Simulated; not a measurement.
**Eigenvalues along a path: Zr (triangular monolayer)**

```yaml
crystal:
  lattice:
    - [2.92652, 0.00000, 0.00000]
    - [-1.46326, 2.53444, 0.00000]
    - [0.00000, 0.00000, 16.00000]
  atoms:
    - { symbol: Zr, position: [0.00000, 0.00000, 0.50000] }
```

The layer was relaxed from a prototype, whose stability wasn't tested.

Computed with an electronic-structure code; functional PBE, scalar-relativistic. Settings: a Γ-centred 18×18×1 k mesh, Fermi–Dirac smearing of 0.05 eV, no spin polarisation. Methods: LAPW: all electrons, basis error target 1 meV/atom.

Where bands touch without spin–orbit coupling, it can open a gap.

Path points, in fractions of the reciprocal vectors: Γ (0.000, 0.000, 0.000), M (0.500, 0.000, 0.000), K (0.333, 0.333, 0.000). Levels in eV from the Fermi level; bands 13 to 16, counted from the lowest band of the run. The gap is zero.

```
# k(1/Å) point b13 b14 b15 b16
0.000 Γ -3.88 -0.46 0.45 1.49
0.177 - -3.67 -0.36 0.42 1.28
0.354 - -3.09 -0.07 0.28 0.82
0.531 - -2.38 -0.02 0.08 0.81
0.708 - -2.03 -0.42 0.32 1.53
0.885 - -2.19 -0.80 1.12 2.45
1.062 - -2.40 -1.06 1.96 3.18
1.240 M -2.49 -1.15 2.37 3.40
1.342 - -2.39 -1.12 2.39 3.28
1.444 - -2.13 -1.03 2.44 2.89
1.546 - -1.71 -0.88 2.33 2.51
1.649 - -1.17 -0.67 1.74 2.01
1.751 - -0.56 -0.41 1.19 1.49
1.853 - -0.09 0.05 0.69 0.99
1.955 K 0.27 0.27 0.55 0.55
2.160 - -0.33 -0.13 0.89 1.11
2.364 - -0.56 -0.46 0.33 2.05
2.569 - -0.69 -0.46 -0.43 1.38
2.773 - -1.81 -0.14 -0.05 0.67
2.978 - -2.84 0.08 0.21 0.57
3.182 - -3.60 -0.32 0.40 1.21
3.387 Γ -3.88 -0.46 0.45 1.49
```

Timing: the run behind this took 12 s (wall time) on one thread of Intel Xeon Platinum 8559C (Emerald Rapids), with a peak memory of 0.44 GiB. Command: `dft run input.yaml --threads 1 --pin off --max-ram 3584MiB --backend cpu --events-out ev --progress --plain --runs-dir out`. The host was shared, so the time is rough. The program was a development build.
